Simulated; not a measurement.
Al4Sb3N, ordered on the wurtzite lattice (P3m1) with 8 atoms a cell: a relaxation of cell and atoms (r2SCAN). It starts from the PBE minimum.

```yaml
crystal:
  lattice:
    - [4.1216002436, 0.0, 0.0]
    - [-2.0608001218, 3.5694105152, 0.0]
    - [0.0, 0.0, 13.5166013401]
  atoms:
    - { symbol: "N", position: [0.6666666667, 0.3333333333, -0.0023162326] }
    - { symbol: Sb, position: [0.6666666667, 0.3333333333, 0.4980979727] }
    - { symbol: Sb, position: [0.3333333333, 0.6666666667, 0.7743311055] }
    - { symbol: Sb, position: [0.3333333333, 0.6666666667, 0.2219523771] }
    - { symbol: Al, position: [0.6666666667, 0.3333333333, 0.8598969816] }
    - { symbol: Al, position: [0.6666666667, 0.3333333333, 0.29902792] }
    - { symbol: Al, position: [0.3333333333, 0.6666666667, 0.576487745] }
    - { symbol: Al, position: [0.3333333333, 0.6666666667, 0.0225221306] }
kpoints:
  mp_grid: { grid: [6, 6, 2] }
hamiltonian:
  xc: r2scan
scf:
  occupations: { method: fermi_dirac, width: 0.02 }
relax:
  f_tol: 0.005
  cell: {}
```

The trajectory has 7 recorded frames, each with positions in Å and forces in eV/Å. The last, and any step after a large change of cell, is solved on a basis re-selected at its cell; pressure is positive in compression.

Step 1: energy 0.0 meV/atom from step 1, largest force component 0.257 eV/Å, pressure -1.52 GPa
```xyz
8
Lattice="4.1216 0.0000 0.0000 -2.0608 3.5694 0.0000 0.0000 0.0000 13.5166" Properties=species:S:1:pos:R:3:forces:R:3 pbc="T T T"
N     2.0608    1.1898   -0.0313    0.0000    0.0000   -0.2572
Sb    2.0608    1.1898    6.7326    0.0000    0.0000    0.0672
Sb    0.0000    2.3796   10.4663    0.0000    0.0000    0.1224
Sb    0.0000    2.3796    3.0000    0.0000    0.0000    0.0338
Al    2.0608    1.1898   11.6229    0.0000    0.0000    0.0343
Al    2.0608    1.1898    4.0418    0.0000    0.0000   -0.0793
Al    0.0000    2.3796    7.7922    0.0000    0.0000   -0.0626
Al    0.0000    2.3796    0.3044    0.0000    0.0000    0.1413
```

Step 2: energy -1.2 meV/atom from step 1, largest force component 0.291 eV/Å, pressure +0.93 GPa
```xyz
8
Lattice="4.0878 0.0000 0.0000 -2.0439 3.5401 0.0000 0.0000 0.0000 13.2748" Properties=species:S:1:pos:R:3:forces:R:3 pbc="T T T"
N     2.0439    1.1800   -0.0393    0.0000    0.0000   -0.0105
Sb    2.0439    1.1800    6.6197    0.0000    0.0000   -0.0402
Sb    0.0000    2.3601   10.2868    0.0000    0.0000   -0.1256
Sb    0.0000    2.3601    2.9586    0.0000    0.0000   -0.0103
Al    2.0439    1.1800   11.3808    0.0000    0.0000    0.2914
Al    2.0439    1.1800    3.9663    0.0000    0.0000    0.0612
Al    0.0000    2.3601    7.6486    0.0000    0.0000    0.0283
Al    0.0000    2.3601    0.3216    0.0000    0.0000   -0.1943
```

Q: How does the relaxation go on, and where does it end?

A:
Step 3: energy -2.9 meV/atom from step 1, largest force component 0.118 eV/Å, pressure -0.01 GPa
```xyz
8
Lattice="4.0978 0.0000 0.0000 -2.0489 3.5488 0.0000 0.0000 0.0000 13.3685" Properties=species:S:1:pos:R:3:forces:R:3 pbc="T T T"
N     2.0489    1.1829   -0.0278    0.0000    0.0000   -0.1177
Sb    2.0489    1.1829    6.6612    0.0000    0.0000   -0.0013
Sb    0.0000    2.3659   10.3594    0.0000    0.0000   -0.0209
Sb    0.0000    2.3659    2.9663    0.0000    0.0000    0.0169
Al    2.0489    1.1829   11.4882    0.0000    0.0000    0.0924
Al    2.0489    1.1829    3.9921    0.0000    0.0000   -0.0063
Al    0.0000    2.3659    7.7052    0.0000    0.0000    0.0091
Al    0.0000    2.3659    0.3028    0.0000    0.0000    0.0280
```

Step 4: energy -3.0 meV/atom from step 1, largest force component 0.020 eV/Å, pressure -0.06 GPa
```xyz
8
Lattice="4.0968 0.0000 0.0000 -2.0484 3.5479 0.0000 0.0000 0.0000 13.3925" Properties=species:S:1:pos:R:3:forces:R:3 pbc="T T T"
N     2.0484    1.1826   -0.0364    0.0000    0.0000   -0.0098
Sb    2.0484    1.1826    6.6731    0.0000    0.0000   -0.0015
Sb    0.0000    2.3653   10.3732    0.0000    0.0000   -0.0002
Sb    0.0000    2.3653    2.9763    0.0000    0.0000   -0.0080
Al    2.0484    1.1826   11.5073    0.0000    0.0000    0.0205
Al    2.0484    1.1826    4.0030    0.0000    0.0000   -0.0018
Al    0.0000    2.3653    7.7195    0.0000    0.0000    0.0033
Al    0.0000    2.3653    0.3095    0.0000    0.0000   -0.0024
```

Step 5: energy -3.0 meV/atom from step 1, largest force component 0.006 eV/Å, pressure 0.00 GPa
```xyz
8
Lattice="4.0963 0.0000 0.0000 -2.0481 3.5475 0.0000 0.0000 0.0000 13.3842" Properties=species:S:1:pos:R:3:forces:R:3 pbc="T T T"
N     2.0481    1.1825   -0.0346    0.0000    0.0000   -0.0055
Sb    2.0481    1.1825    6.6686    0.0000    0.0000    0.0006
Sb    0.0000    2.3650   10.3682    0.0000    0.0000   -0.0003
Sb    0.0000    2.3650    2.9726    0.0000    0.0000    0.0010
Al    2.0481    1.1825   11.5020    0.0000    0.0000    0.0047
Al    2.0481    1.1825    3.9989    0.0000    0.0000   -0.0004
Al    0.0000    2.3650    7.7152    0.0000    0.0000   -0.0005
Al    0.0000    2.3650    0.3078    0.0000    0.0000    0.0004
```

Step 6: energy -3.0 meV/atom from step 1, largest force component 0.002 eV/Å, pressure 0.00 GPa
```xyz
8
Lattice="4.0968 0.0000 0.0000 -2.0484 3.5479 0.0000 0.0000 0.0000 13.3816" Properties=species:S:1:pos:R:3:forces:R:3 pbc="T T T"
N     2.0484    1.1826   -0.0348    0.0000    0.0000   -0.0004
Sb    2.0484    1.1826    6.6676    0.0000    0.0000   -0.0002
Sb    0.0000    2.3653   10.3663    0.0000    0.0000   -0.0009
Sb    0.0000    2.3653    2.9724    0.0000    0.0000   -0.0005
Al    2.0484    1.1826   11.4997    0.0000    0.0000    0.0020
Al    2.0484    1.1826    3.9980    0.0000    0.0000    0.0000
Al    0.0000    2.3653    7.7134    0.0000    0.0000    0.0001
Al    0.0000    2.3653    0.3077    0.0000    0.0000   -0.0003
```

Step 7: energy -3.0 meV/atom from step 1, largest force component 0.002 eV/Å, pressure 0.00 GPa
```xyz
8
Lattice="4.0968 0.0000 0.0000 -2.0484 3.5479 0.0000 0.0000 0.0000 13.3816" Properties=species:S:1:pos:R:3:forces:R:3 pbc="T T T"
N     2.0484    1.1826   -0.0348    0.0000    0.0000   -0.0002
Sb    2.0484    1.1826    6.6676    0.0000    0.0000   -0.0001
Sb    0.0000    2.3653   10.3663    0.0000    0.0000   -0.0008
Sb    0.0000    2.3653    2.9724    0.0000    0.0000   -0.0005
Al    2.0484    1.1826   11.4997    0.0000    0.0000    0.0018
Al    2.0484    1.1826    3.9980    0.0000    0.0000    0.0000
Al    0.0000    2.3653    7.7134    0.0000    0.0000    0.0001
Al    0.0000    2.3653    0.3077    0.0000    0.0000   -0.0003
```

The walk took 6 steps and changed the volume by -2.2 %. The last SCF, on a fresh basis, lies 3.0 meV an atom below the first. At the end: space group P3m1 (No. 156), trigonal; a = 4.097 Å, c = 13.382 Å in the conventional setting, 24.31 Å³ an atom. N is surrounded by 4 Al at 1.85–2.39 Å; Sb is surrounded by 4 Al at 2.59–2.67 Å; Sb is surrounded by 4 Al at 2.62–2.65 Å; Sb is surrounded by 4 Al at 2.58–2.66 Å; Al is surrounded by 1 N at 1.85 Å and 3 Sb at 2.62 Å; Al is surrounded by 4 Sb at 2.58–2.67 Å; Al is surrounded by 4 Sb at 2.59–2.65 Å; Al is surrounded by 3 N at 2.39 Å and 1 Sb at 2.66 Å.

Command: `dft run input.yaml --threads 2 --pin off --max-ram 18432MiB --backend cpu --events-out ev --progress --plain --runs-dir out`. Wall time 40 s on 2 threads of AMD EPYC 7R13 Processor (Zen 3), on a shared host, load about 1.0 per core; peak host memory 0.99 GiB.

Spin-unpolarised throughout. Whether this structure exists isn't addressed.

Where bands overlap the cell is a metal at that level, and these k meshes limit energies, forces and stress. Overlaps of a few tenths of an eV in semilocal functionals can be an artefact that a hybrid or GW lifts.
